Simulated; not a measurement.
# TiC/MgO/TiC: conductance against the thickness of the layer, part 2 of 3

How fast does the current through TiC/MgO/TiC fall with each added layer? Both electrodes are TiC rock salt(111); the barrier is MgO rock salt(111) (Mg and Mg faces). In the first transport cell, after relaxation, the nearest pair of electrode and barrier is C–Mg at 2.00 Å, along the normal, at the lower face and C–Mg at 2.00 Å, along the normal, at the upper one. All share a net of side 3.033 Å, which strains the lower electrode by -0.9 % and the barrier by +0.9 %, against typed lattice constants near PBE's. The first steps treat the bulk electrodes alone.

PBE DFT, plane waves, PAW files (the session's first sound run).

So far, transmission at the Fermi level (a spin, zone mean): step 4 (transmission over a wide range of energy) 0.0187. Also channels of the lower lead: step 4 0.312.

**5. Conductance on a fine mesh, atomic planes in the barrier 5, gap between the electrodes 8.89 Å**

System of this step: TiC/MgO/TiC. The cell holds 35 atoms: 16 C, 14 Ti, 3 Mg and 2 O. Its edges and angles: a = 3.033 Å, b = 3.033 Å, c = 57.452 Å, α = 90.0°, β = 90.0°, γ = 120.0°. Regions: left electrode, 15 atoms (8 C and 7 Ti); barrier, 5 atoms (3 Mg and 2 O); right electrode, 15 atoms (8 C and 7 Ti). Vacuum lies along c.

The conductance needs T(E) within ten thermal energies of the Fermi level, on steps under 1.5 kT, and a finer mesh (30×30), since the current can rest on few wavevectors.

Input file input.yaml:

```yaml
crystal:
  lattice:
    - [3.033, 0.0, 0.0]
    - [-1.5165, 2.6266550497, 0.0]
    - [0.0, 0.0, 57.4517112246]
  atoms:
    - { symbol: C, position: [0.66666667, 0.33333333, 0.1218414535] }
    - { symbol: Ti, position: [0.0, 0.0, 0.1437413359] }
    - { symbol: C, position: [0.33333333, 0.66666667, 0.1656412183] }
    - { symbol: Ti, position: [0.66666667, 0.33333333, 0.1875411007] }
    - { symbol: C, position: [0.0, 0.0, 0.2094409831] }
    - { symbol: Ti, position: [0.33333333, 0.66666667, 0.2313408655] }
    - { symbol: C, position: [0.66666667, 0.33333333, 0.253240748] }
    - { symbol: Ti, position: [0.0, 0.0, 0.2751406304] }
[... 23 atom lines left out ...]
    - { symbol: Ti, position: [0.33333333, 0.66666667, 0.8124588993] }
    - { symbol: C, position: [0.66666667, 0.33333333, 0.8343587817] }
    - { symbol: Ti, position: [0.0, 0.0, 0.8562586641] }
    - { symbol: C, position: [0.33333333, 0.66666667, 0.8781585465] }
kpoints:
  mp_grid: { grid: [12, 12, 1] }
scf:
  occupations: { method: fermi_dirac, width: 0.1 }
  max_iter: 150
hamiltonian:
  xc: pbe
output:
  transmission:
    kmesh: [30, 30]
    e_range: [-0.26, 0.27]
    de: 0.0375
    leads: [[6, 8], [27, 29]]
```

The run is started by

```console
$ dft run input.yaml --threads 4 --pin off --max-ram 12288MiB --backend cpu --events-out ev --progress --plain --runs-dir out
```

The job ended after 88 s (4 threads of Arm Neoverse V2, shared host; peak memory 2.5 GiB).

This step gave:

One spin. The transmission, zone mean by energy, zero at the Fermi level:

| energy (eV) | transmission, zone mean |
| --- | --- |
| -0.260 | 0.0143 |
| -0.223 | 0.0161 |
| -0.185 | 0.0181 |
| -0.147 | 0.0210 |
| -0.110 | 0.0210 |
| -0.072 | 0.0221 |
| -0.035 | 0.0236 |
| 0.003 | 0.0282 |
| 0.040 | 0.0287 |
| 0.077 | 0.0256 |
| 0.115 | 0.0213 |
| 0.152 | 0.0217 |
| 0.190 | 0.0206 |
| 0.228 | 0.0167 |
| 0.265 | 0.0180 |

One spin. Table of open channels, zone mean, lower lead = upper lead by energy, zero at the Fermi level:

```csv
energy (eV),"open channels, zone mean, lower lead = upper lead"
-0.260,0.327
-0.223,0.3
-0.185,0.293
-0.147,0.313
-0.110,0.3
-0.072,0.303
-0.035,0.31
0.003,0.303
0.040,0.317
0.077,0.333
0.115,0.373
0.152,0.38
0.190,0.407
0.228,0.4
0.265,0.407
```

Transmission over k1 and k2. At 0.0025 eV from the Fermi level; zeros and values more than six decades under the largest are shown at that floor.

log10 of the mean of each cell; the least values stand at a floor. Values, 12 rows by 16 columns:
```
-3.2 -2.8 -1.6 -6.0 -6.0 -6.0 -6.0 -1.6 -2.7 -4.4 -6.0 -6.0 -6.0 -6.0 -6.0 -6.0
-6.0 -1.4 -1.4 -3.8 -6.0 -6.0 -6.0 -1.6 -1.3 -2.2 -6.0 -6.0 -6.0 -6.0 -6.0 -6.0
-6.0 -6.0 -4.5 -4.3 -4.3 -4.2 -6.0 -3.9 -4.1 -5.1 -6.0 -6.0 -6.0 -6.0 -6.0 -6.0
-6.0 -6.0 -6.0 -6.0 -3.4 -3.6 -6.0 -4.0 -3.3 -4.6 -6.0 -6.0 -6.0 -6.0 -6.0 -6.0
-6.0 -6.0 -6.0 -6.0 -6.0 -4.1 -1.1 -0.5 -0.9 -2.3 -6.0 -6.0 -6.0 -6.0 -6.0 -6.0
-2.9 -1.4 -1.8 -4.2 -3.5 -3.6 -0.7  0.0 -0.1 -0.5 -2.5 -3.3 -4.4 -1.9 -1.4 -2.9
-6.0 -3.3 -1.3 -3.9 -4.1 -3.9 -2.0 -0.5 -0.1 -0.2 -1.4 -4.0 -4.0 -4.0 -1.3 -3.2
-6.0 -6.0 -6.0 -6.0 -6.0 -6.0 -6.0 -3.8 -1.4 -1.3 -2.7 -6.0 -6.0 -6.0 -6.0 -6.0
-6.0 -6.0 -6.0 -6.0 -6.0 -6.0 -6.0 -3.7 -3.3 -4.6 -6.0 -3.2 -3.9 -5.5 -6.0 -6.0
-6.0 -6.0 -6.0 -6.0 -6.0 -6.0 -6.0 -3.6 -3.9 -5.1 -6.0 -6.0 -4.4 -3.7 -3.8 -6.0
-6.0 -6.0 -6.0 -6.0 -6.0 -6.0 -6.0 -1.3 -1.3 -2.2 -6.0 -6.0 -6.0 -1.9 -1.0 -3.1
-3.2 -6.0 -6.0 -6.0 -6.0 -6.0 -6.0 -6.0 -2.7 -4.4 -6.0 -6.0 -6.0 -6.0 -3.4 -3.0
```
Columns: k1 (b1) from -0.5 to 0.467; rows upwards: k2 (b2) from -0.5 to 0.467.

G = 2.5e13 S/m² (1/G = 0.0404 Ω µm²). The largest error estimate is 39 %, from the leads' potential steps. In the worse lead the potential repeats within 37 meV, which the program flags as too much for a lead, so G carries that doubt. By hand, Landauer's formula with T at one energy: G = (e²/h) ΣT / A = 3.874e-5 S × 0.0564 / 7.967 Å² = 2.7e13 S/m², with T summed over both spins. The printed value averages T over the Fermi window and is 0.90 times this.

**6. Conductance, 37 atoms**

System of this step: TiC/MgO/TiC. The cell holds 37 atoms: 16 C, 14 Ti, 4 Mg and 3 O. Cell: a = 3.033 Å, b = 3.033 Å, c = 59.903 Å, α = 90.0°, β = 90.0°, γ = 120.0°. Regions: left electrode, 15 atoms (8 C and 7 Ti); barrier, 7 atoms (4 Mg and 3 O); right electrode, 15 atoms (8 C and 7 Ti). Vacuum lies along c.

Barrier layers are added or taken out in the middle, and the relaxed faces stay.

Input file input.yaml:

```yaml
crystal:
  lattice:
    - [3.033, 0.0, 0.0]
    - [-1.5165, 2.6266550497, 0.0]
    - [0.0, 0.0, 59.9033006495]
  atoms:
    - { symbol: C, position: [0.66666667, 0.33333333, 0.1168549967] }
    - { symbol: Ti, position: [0.0, 0.0, 0.1378586093] }
    - { symbol: C, position: [0.33333333, 0.66666667, 0.1588622219] }
    - { symbol: Ti, position: [0.66666667, 0.33333333, 0.1798658345] }
    - { symbol: C, position: [0.0, 0.0, 0.2008694471] }
    - { symbol: Ti, position: [0.33333333, 0.66666667, 0.2218730597] }
    - { symbol: C, position: [0.66666667, 0.33333333, 0.2428766723] }
    - { symbol: Ti, position: [0.0, 0.0, 0.2638802849] }
[... 25 atom lines left out ...]
    - { symbol: Ti, position: [0.0, 0.0, 0.8201341655] }
    - { symbol: C, position: [0.33333333, 0.66666667, 0.8411377781] }
    - { symbol: Ti, position: [0.66666667, 0.33333333, 0.8621413907] }
    - { symbol: C, position: [0.0, 0.0, 0.8831450033] }
kpoints:
  mp_grid: { grid: [12, 12, 1] }
scf:
  occupations: { method: fermi_dirac, width: 0.1 }
  max_iter: 150
hamiltonian:
  xc: pbe
output:
  transmission:
    kmesh: [30, 30]
    e_range: [-0.26, 0.27]
    de: 0.0375
    leads: [[6, 8], [29, 31]]
```

Run time: 1.8 min. Hardware: 4 threads; peak memory 2.7 GiB; 6.6 min of CPU time.

This step gave:

```yaml
free_energy: -48425.6425 eV
fermi_energy: 9.308 eV
transmission_at_the_fermi_level_a_spin_zone_mean: 0.02176
potential_step_in_the_lower_lead: 37 meV
ballistic_conductance_of_the_lower_lead: 3.06e14 S/m²
potential_step_in_the_upper_lead: 37 meV
junction_conductance: 2.05e13 S/m²
error_estimates_by_source_in_the_log_s_order: 0.6, 0, 29, 35.2, 2.3 %
resistance_area_product_beyond_the_leads: 0.0456 Ω um²
```

One spin. Table of transmission, zone mean by energy, zero at the Fermi level:

```csv
energy (eV),"transmission, zone mean"
-0.260,0.00861
-0.223,0.0104
-0.185,0.0124
-0.147,0.0151
-0.110,0.0163
-0.072,0.0181
-0.035,0.0198
0.003,0.0218
0.040,0.0230
0.077,0.0208
0.115,0.0192
0.152,0.0198
0.190,0.0185
0.228,0.0170
0.265,0.0145
```

One spin. The open channels, zone mean by energy, zero at the Fermi level:

| energy (eV) | lower lead | upper lead |
| --- | --- | --- |
| -0.260 | 0.313 | 0.327 |
| -0.223 | 0.3 | 0.3 |
| -0.185 | 0.3 | 0.293 |
| -0.147 | 0.313 | 0.313 |
| -0.110 | 0.3 | 0.3 |
| -0.072 | 0.303 | 0.303 |
| -0.035 | 0.31 | 0.31 |
| 0.003 | 0.303 | 0.303 |
| 0.040 | 0.317 | 0.317 |
| 0.077 | 0.333 | 0.333 |
| 0.115 | 0.373 | 0.373 |
| 0.152 | 0.38 | 0.38 |
| 0.190 | 0.407 | 0.407 |
| 0.228 | 0.4 | 0.4 |
| 0.265 | 0.42 | 0.407 |

Transmission over k1 and k2. At 0.0025 eV from the Fermi level; zeros and values more than six decades under the largest are shown at that floor.

log10 of the mean of each cell; the least values stand at a floor. Values, 12 rows by 16 columns:
```
-3.7 -3.6 -2.5 -6.0 -6.0 -6.0 -6.0 -2.5 -3.4 -5.4 -6.0 -6.0 -6.0 -6.0 -6.0 -6.0
-6.0 -2.3 -2.3 -5.7 -6.0 -6.0 -6.0 -2.5 -2.3 -3.1 -6.0 -6.0 -6.0 -6.0 -6.0 -6.0
-6.0 -6.0 -6.0 -6.0 -5.4 -5.3 -6.0 -5.1 -5.8 -6.0 -6.0 -6.0 -6.0 -6.0 -6.0 -6.0
-6.0 -6.0 -6.0 -6.0 -4.5 -4.6 -6.0 -5.1 -4.3 -5.7 -6.0 -6.0 -6.0 -6.0 -6.0 -6.0
-6.0 -6.0 -6.0 -6.0 -6.0 -4.6 -1.3 -0.6 -1.0 -2.5 -6.0 -6.0 -6.0 -6.0 -6.0 -6.0
-3.3 -2.3 -2.8 -6.0 -4.5 -4.3 -0.9 -0.1 -0.1 -0.6 -2.8 -4.3 -5.9 -2.8 -2.3 -3.5
-6.0 -4.3 -2.2 -5.7 -5.2 -5.0 -2.2 -0.5 -0.1 -0.3 -1.6 -5.1 -5.1 -5.9 -2.2 -4.3
-6.0 -6.0 -6.0 -6.0 -6.0 -6.0 -6.0 -4.3 -1.6 -1.5 -3.1 -6.0 -6.0 -6.0 -6.0 -6.0
-6.0 -6.0 -6.0 -6.0 -6.0 -6.0 -6.0 -4.8 -4.3 -5.7 -6.0 -4.2 -5.0 -6.0 -6.0 -6.0
-6.0 -6.0 -6.0 -6.0 -6.0 -6.0 -6.0 -5.4 -5.8 -6.0 -6.0 -6.0 -6.0 -5.7 -5.6 -6.0
-6.0 -6.0 -6.0 -6.0 -6.0 -6.0 -6.0 -2.2 -2.3 -3.1 -6.0 -6.0 -6.0 -2.8 -2.0 -4.0
-3.6 -6.0 -6.0 -6.0 -6.0 -6.0 -6.0 -6.0 -3.2 -5.4 -6.0 -6.0 -6.0 -6.0 -4.4 -3.6
```
Columns: k1 (b1) from -0.5 to 0.467; rows upwards: k2 (b2) from -0.5 to 0.467.

G = 2.0e13 S/m² (1/G = 0.0489 Ω µm²), 0.83 times the step before of this kind, a change inside the error estimates. The largest error estimate is 35 %, from the leads' potential steps. In the worse lead the potential repeats within 37 meV, which the program flags as too much for a lead, so G carries that doubt.

**7. Conductance, atomic planes in the barrier 9, gap between the electrodes 13.79 Å**

System of this step: TiC/MgO/TiC. The cell holds 39 atoms: 16 C, 14 Ti, 5 Mg and 4 O. Its edges and angles: a = 3.033 Å, b = 3.033 Å, c = 62.355 Å, α = 90.0°, β = 90.0°, γ = 120.0°. Regions: left electrode, 15 atoms (8 C and 7 Ti); barrier, 9 atoms (5 Mg and 4 O); right electrode, 15 atoms (8 C and 7 Ti). Vacuum lies along c.

Input file input.yaml:

```yaml
crystal:
  lattice:
    - [3.033, 0.0, 0.0]
    - [-1.5165, 2.6266550497, 0.0]
    - [0.0, 0.0, 62.3548900743]
  atoms:
    - { symbol: C, position: [0.66666667, 0.33333333, 0.1122606421] }
    - { symbol: Ti, position: [0.0, 0.0, 0.1324384617] }
    - { symbol: C, position: [0.33333333, 0.66666667, 0.1526162812] }
    - { symbol: Ti, position: [0.66666667, 0.33333333, 0.1727941008] }
    - { symbol: C, position: [0.0, 0.0, 0.1929719204] }
    - { symbol: Ti, position: [0.33333333, 0.66666667, 0.2131497399] }
    - { symbol: C, position: [0.66666667, 0.33333333, 0.2333275595] }
    - { symbol: Ti, position: [0.0, 0.0, 0.253505379] }
[... 27 atom lines left out ...]
    - { symbol: Ti, position: [0.66666667, 0.33333333, 0.8272058992] }
    - { symbol: C, position: [0.0, 0.0, 0.8473837188] }
    - { symbol: Ti, position: [0.33333333, 0.66666667, 0.8675615383] }
    - { symbol: C, position: [0.66666667, 0.33333333, 0.8877393579] }
kpoints:
  mp_grid: { grid: [12, 12, 1] }
scf:
  occupations: { method: fermi_dirac, width: 0.1 }
  max_iter: 150
hamiltonian:
  xc: pbe
output:
  transmission:
    kmesh: [30, 30]
    e_range: [-0.26, 0.27]
    de: 0.0375
    leads: [[6, 8], [31, 33]]
```

It took 1.8 min on 4 threads; peak memory 2.9 GiB; 6.5 min of CPU time.

G = 1.7e13 S/m² (1/G = 0.0576 Ω µm²), 0.85 times the step before of this kind, a change inside the error estimates. The largest error estimate is 70 %, from the leads' potential steps. In the worse lead the potential repeats within 37 meV, which the program flags as too much for a lead, so G carries that doubt.

**8. Conductance, atomic planes in the barrier 13, gap between the electrodes 18.7 Å**

System of this step: TiC/MgO/TiC. The cell holds 43 atoms: 16 C, 14 Ti, 7 Mg and 6 O. Cell: a = 3.033 Å, b = 3.033 Å, c = 67.258 Å, α = 90.0°, β = 90.0°, γ = 120.0°. Regions: left electrode, 15 atoms (8 C and 7 Ti); barrier, 13 atoms (7 Mg and 6 O); right electrode, 15 atoms (8 C and 7 Ti). Vacuum lies along c.

Input file input.yaml:

```yaml
crystal:
  lattice:
    - [3.033, 0.0, 0.0]
    - [-1.5165, 2.6266550497, 0.0]
    - [0.0, 0.0, 67.2580689239]
  atoms:
    - { symbol: C, position: [0.66666667, 0.33333333, 0.1040767318] }
    - { symbol: Ti, position: [0.0, 0.0, 0.1227835686] }
    - { symbol: C, position: [0.33333333, 0.66666667, 0.1414904054] }
    - { symbol: Ti, position: [0.66666667, 0.33333333, 0.1601972423] }
    - { symbol: C, position: [0.0, 0.0, 0.1789040791] }
    - { symbol: Ti, position: [0.33333333, 0.66666667, 0.1976109159] }
    - { symbol: C, position: [0.66666667, 0.33333333, 0.2163177527] }
    - { symbol: Ti, position: [0.0, 0.0, 0.2350245895] }
[... 31 atom lines left out ...]
    - { symbol: Ti, position: [0.0, 0.0, 0.8398027577] }
    - { symbol: C, position: [0.33333333, 0.66666667, 0.8585095946] }
    - { symbol: Ti, position: [0.66666667, 0.33333333, 0.8772164314] }
    - { symbol: C, position: [0.0, 0.0, 0.8959232682] }
kpoints:
  mp_grid: { grid: [12, 12, 1] }
scf:
  occupations: { method: fermi_dirac, width: 0.1 }
  max_iter: 150
hamiltonian:
  xc: pbe
output:
  transmission:
    kmesh: [30, 30]
    e_range: [-0.26, 0.27]
    de: 0.0375
    leads: [[6, 8], [35, 37]]
```

Elapsed: 2.1 min, on 4 threads; peak memory 3.4 GiB.

G = 1.3e13 S/m² (1/G = 0.0779 Ω µm²), 0.74 times the step before of this kind, a change inside the error estimates. The largest error estimate is 3244 %, from the leads' potential steps. In the worse lead the potential repeats within 37 meV, which the program flags as too much for a lead, so G carries that doubt.

**9. Conductance on a fine mesh, atomic planes in the barrier 15, gap between the electrodes 21.15 Å**

System of this step: TiC/MgO/TiC. The cell holds 45 atoms: 16 C, 14 Ti, 8 Mg and 7 O. Its edges and angles: a = 3.033 Å, b = 3.033 Å, c = 69.710 Å, α = 90.0°, β = 90.0°, γ = 120.0°. Regions: left electrode, 15 atoms (8 C and 7 Ti); barrier, 15 atoms (8 Mg and 7 O); right electrode, 15 atoms (8 C and 7 Ti). Vacuum lies along c.

Input file input.yaml:

```yaml
crystal:
  lattice:
    - [3.033, 0.0, 0.0]
    - [-1.5165, 2.6266550497, 0.0]
    - [0.0, 0.0, 69.7096583487]
  atoms:
    - { symbol: C, position: [0.66666667, 0.33333333, 0.1004165013] }
    - { symbol: Ti, position: [0.0, 0.0, 0.1184654453] }
    - { symbol: C, position: [0.33333333, 0.66666667, 0.1365143893] }
    - { symbol: Ti, position: [0.66666667, 0.33333333, 0.1545633333] }
    - { symbol: C, position: [0.0, 0.0, 0.1726122774] }
    - { symbol: Ti, position: [0.33333333, 0.66666667, 0.1906612214] }
    - { symbol: C, position: [0.66666667, 0.33333333, 0.2087101654] }
    - { symbol: Ti, position: [0.0, 0.0, 0.2267591094] }
[... 33 atom lines left out ...]
    - { symbol: Ti, position: [0.66666667, 0.33333333, 0.8454366667] }
    - { symbol: C, position: [0.0, 0.0, 0.8634856107] }
    - { symbol: Ti, position: [0.33333333, 0.66666667, 0.8815345547] }
    - { symbol: C, position: [0.66666667, 0.33333333, 0.8995834987] }
kpoints:
  mp_grid: { grid: [12, 12, 1] }
scf:
  occupations: { method: fermi_dirac, width: 0.1 }
  max_iter: 150
hamiltonian:
  xc: pbe
output:
  transmission:
    kmesh: [30, 30]
    e_range: [-0.26, 0.27]
    de: 0.0375
    leads: [[6, 8], [37, 39]]
```

Run time: 2.4 min. Hardware: 4 threads; peak memory 3.6 GiB.

One spin. Table of transmission, zone mean by energy, zero at the Fermi level:

| energy (eV) | transmission, zone mean |
| --- | --- |
| -0.260 | 6.3e-4 |
| -0.223 | 0.00108 |
| -0.185 | 0.00190 |
| -0.147 | 0.00326 |
| -0.110 | 0.00523 |
| -0.072 | 0.00750 |
| -0.035 | 0.00940 |
| 0.003 | 0.0111 |
| 0.040 | 0.0136 |
| 0.077 | 0.0164 |
| 0.115 | 0.0190 |
| 0.152 | 0.0206 |
| 0.190 | 0.0207 |
| 0.228 | 0.0197 |
| 0.265 | 0.0318 |

G = 1.1e13 S/m² (1/G = 0.0909 Ω µm²), 0.86 times the step before of this kind, a change inside the error estimates. The largest error estimate is 58 %, from the mesh across the current. In the worse lead the potential repeats within 37 meV, which the program flags as too much for a lead, so G carries that doubt.

**10. Conductance, atomic planes in the barrier 17, gap between the electrodes 23.6 Å**

System of this step: TiC/MgO/TiC. The cell holds 47 atoms: 16 C, 14 Ti, 9 Mg and 8 O. Cell: a = 3.033 Å, b = 3.033 Å, c = 72.161 Å, α = 90.0°, β = 90.0°, γ = 120.0°. Regions: left electrode, 15 atoms (8 C and 7 Ti); barrier, 17 atoms (9 Mg and 8 O); right electrode, 15 atoms (8 C and 7 Ti). Vacuum lies along c.

Input file input.yaml:

```yaml
crystal:
  lattice:
    - [3.033, 0.0, 0.0]
    - [-1.5165, 2.6266550497, 0.0]
    - [0.0, 0.0, 72.1612477736]
  atoms:
    - { symbol: C, position: [0.66666667, 0.33333333, 0.0970049745] }
    - { symbol: Ti, position: [0.0, 0.0, 0.1144407279] }
    - { symbol: C, position: [0.33333333, 0.66666667, 0.1318764813] }
    - { symbol: Ti, position: [0.66666667, 0.33333333, 0.1493122347] }
    - { symbol: C, position: [0.0, 0.0, 0.166747988] }
    - { symbol: Ti, position: [0.33333333, 0.66666667, 0.1841837414] }
    - { symbol: C, position: [0.66666667, 0.33333333, 0.2016194948] }
    - { symbol: Ti, position: [0.0, 0.0, 0.2190552482] }
[... 35 atom lines left out ...]
    - { symbol: Ti, position: [0.33333333, 0.66666667, 0.8506877653] }
    - { symbol: C, position: [0.66666667, 0.33333333, 0.8681235187] }
    - { symbol: Ti, position: [0.0, 0.0, 0.8855592721] }
    - { symbol: C, position: [0.33333333, 0.66666667, 0.9029950255] }
kpoints:
  mp_grid: { grid: [12, 12, 1] }
scf:
  occupations: { method: fermi_dirac, width: 0.1 }
  max_iter: 150
hamiltonian:
  xc: pbe
output:
  transmission:
    kmesh: [30, 30]
    e_range: [-0.26, 0.27]
    de: 0.0375
    leads: [[6, 8], [39, 41]]
```

Wall time 2.5 min (4 threads); peak memory 3.8 GiB; 9.3 min of CPU time.

One spin. Table of transmission, zone mean by energy, zero at the Fermi level:

```
energy (eV)  transmission, zone mean
     -0.260                   2.9e-4
     -0.223                   5.3e-4
     -0.185                  0.00101
     -0.147                  0.00194
     -0.110                  0.00350
     -0.072                  0.00571
     -0.035                  0.00788
      0.003                  0.00951
      0.040                   0.0115
      0.077                   0.0143
      0.115                   0.0172
      0.152                   0.0192
      0.190                   0.0195
      0.228                   0.0185
      0.265                   0.0191
```

G = 9.3e12 S/m² (1/G = 0.108 Ω µm²), 0.85 times the step before of this kind, a change inside the error estimates. The largest error estimate is 2635 %, from the leads' potential steps. In the worse lead the potential repeats within 37 meV, which the program flags as too much for a lead, so G carries that doubt.

(Continued in part 3 of 3.)

[Logs are printed without paths, hosts, clocks, repeated set-up lines and the standing remarks that a program may print on its own settings, such as how far it seeks lower states.]

[Hosts, paths, dates, database ids (printed as entryN), source tags and the programs' standing remarks are cut or masked in the printed files.]
